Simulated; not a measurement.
## WC-type ThP

The computed numbers are results of r²SCAN, scalar-relativistic (no spin polarisation) in a plane-wave PAW code at 500 eV, Γ-centred 10×10×10 mesh, 0.05 eV Gaussian smearing; PAW files: the program's generated set soft_2.

Space group P-6m2 (No. 187). a = 3.966 Å, b = 3.966 Å, c = 3.756 Å, α = 90.00°, β = 90.00°, γ = 120.00°
```csv
atom,site,symmetry,x,y,z
Th,1a,-6m2,0.0000,0.0000,0.0000
P,1f,-6m2,0.6667,0.3333,0.5000
```

The start was a prototype's sites filled with these elements. The Crystallography Open Database lists the compound in space group Fm-3m (rock salt), so this is a trial structure.

The cell above was scaled in volume, and shape and atoms were relaxed at each volume within its symmetry. Energies are counted from the cell above.

```tsv
V (Å³/atom)	ΔE (meV/atom)	P (GPa)
24.56	13.4	4.3
25.07	3.3	2.1
25.58	0.0	0.0
26.09	3.0	-1.8
26.60	11.6	-3.5
27.37	34.1	-5.8
```

Question: What do the points give for the equilibrium volume, the bulk modulus and its pressure derivative (third-order Birch–Murnaghan)?

Answer: V0 = 25.58 Å³/atom, B0 = 97 GPa, B0′ = 3.6.

B0·V0 = 97.3 GPa × 25.58 Å³ = 15.54 eV/atom sets the scale: near the minimum ΔE ≈ ½ B0 V0 x², with x = V/V0 − 1, and a pressure of 1.0 GPa squeezes the volume by about 1 %. At the ends of the curve: x = −4.0 % predicts 12.5 meV/atom and the run gives 13.4; x = +7.0 % predicts 37.9 meV/atom and the run gives 34.1. The lopsidedness is anharmonic: atoms resist being pushed together more than being pulled apart.

These numbers lack spin–orbit coupling. The cell is a metal with an odd number of electrons, and spin polarisation wasn't tried.

Wall times with 2 atoms in the input, where recorded: r2SCAN fixed-volume relaxation (5 runs), 35 to 39 s each; r2SCAN single point, 40 s. They ran on 2 threads of Arm Neoverse V1. Launch command: `dft run input.yaml --threads 2 --pin off --max-ram 3072MiB --backend cpu --events-out ev --progress --plain --runs-dir out`. The times give a sense of scale, and aren't a controlled comparison. The hosts were shared, so the times are rough. The program was a development build.
